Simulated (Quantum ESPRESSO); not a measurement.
The system is PtS.

```
Pt S
1.0
     0.00000    2.66755    2.66755
     2.66755    0.00000    2.66755
     2.66755    2.66755    0.00000
Pt S
1 1
Cartesian
  2.6676 2.6676 2.6676
  0.0000 0.0000 0.0000
```

The cell comes from a database or a generator and needn't be the stable form of this composition.

```yaml
Program: Quantum ESPRESSO 7.5
Task: single point
Functional: PBE
Potentials_or_basis: SSSP 1.3 efficiency PBE
Cutoff: 748 eV
Density_cutoff: 5987 eV
k_mesh: 9 × 9 × 9
Occupations: fermi-dirac, width 0.05 eV
Spin: no spin polarisation
```

On this cell: pressure -16.4 GPa; largest force zero by symmetry; band gap on the k mesh none (metal or under the smearing width).

The same run follows on a disturbed copy (atoms moved at random, drawn with an rms of 0.05 Å):

```
Pt S
1.0
     0.00000    2.66755    2.66755
     2.66755    0.00000    2.66755
     2.66755    2.66755    0.00000
Pt S
1 1
Direct
  0.50455 0.49182 0.49996
  0.00457 0.00696 0.00029
```

**Question.** What does the disturbed cell give?

**Answer.** The energy (extrapolated to zero smearing) moves by +1.3 meV/atom; pressure -16.3 GPa; largest force 0.088 eV/Å; band gap on the k mesh none (metal or under the smearing width).

Forces in eV/Å, atoms in the order of the input:
```
Pt   0.063  0.001  0.062
S   -0.063 -0.001 -0.062
```

Stress tensor (GPa, compression positive):
```
-16.21   0.00   0.02
  0.00 -16.33   0.00
  0.02   0.00 -16.21
```

Caveats: so large a pressure means that the cell lies far from this level's equilibrium, or that cutoff or potentials fall short (some runs).

Cost: of two timed runs behind this (PBE single point; inputs of 2 atoms), the shorter took 30 s of wall time and the longer 3.5 min, on one thread of Arm Neoverse V1. Launch command of the longer: `OMP_NUM_THREADS=1 pw.x -in pw.in > pw.out`. The hosts were shared, so the times are rough.
